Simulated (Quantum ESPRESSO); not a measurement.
Crystal: TaSe2.

```
Ta Se
1.0
     0.00000    3.18769    3.18769
     3.18769    0.00000    3.18769
     3.18769    3.18769    0.00000
Ta Se
1 2
Direct
  0.00000 0.00000 0.00000
  0.25000 0.25000 0.25000
  0.75000 0.75000 0.75000
```

Measurements of this composition are mostly on another form, of space group No. 194.

Base run:

- Program: Quantum ESPRESSO 7.5
- Functional: PW91
- Potentials or basis: PseudoDojo 0.4.1 SR PBE standard
- Cutoff: 1170 eV
- Density cutoff: 4680 eV
- k mesh: 5 × 5 × 5
- Occupations: gaussian, width 0.05 eV
- Spin: collinear spin, ferromagnetic start
- Starting moments: [1.0, 0.0, 0.0] μB
- Hubbard terms: Ta d U = 3 eV

Its results: band gap on the k mesh none (metal or under the smearing width); pressure 2.8 GPa; net moment 1.67 μB per cell; site moments Ta +1.24; Se -0.11 μB.

Question: After a change of settings the same cell gave: band gap on the k mesh none (metal or under the smearing width); pressure -1.5 GPa; net moment 1.67 μB per cell; site moments Ta +1.23; Se -0.10 μB. Which change was it?
A. functional from PW91 to revPBE
B. functional from PW91 to RPBE
C. functional from PW91 to LDA
D. functional from PW91 to PBEsol

Answer: D.

PBEsol binds more tightly than PW91, so the same cell stands under less pressure.

Caveats: the potentials were made for another functional, which shifts forces and pressure.

Wall-clock times with 3 atoms in the input: LDA+U single point, 59 s; RPBE+U single point, 61 s; revPBE+U single point, 67 s; PBEsol+U single point, 69 s; PBE+U single point, 89 s; PW91+U single point, 98 s. They ran on 2 MPI ranks of Arm Neoverse V1. Launch command of the longest: `OMP_NUM_THREADS=1 mpirun -n 2 pw.x -nk 2 -in pw.in > pw.out`. Each time covers all that its run computed. The hosts were shared with other jobs.
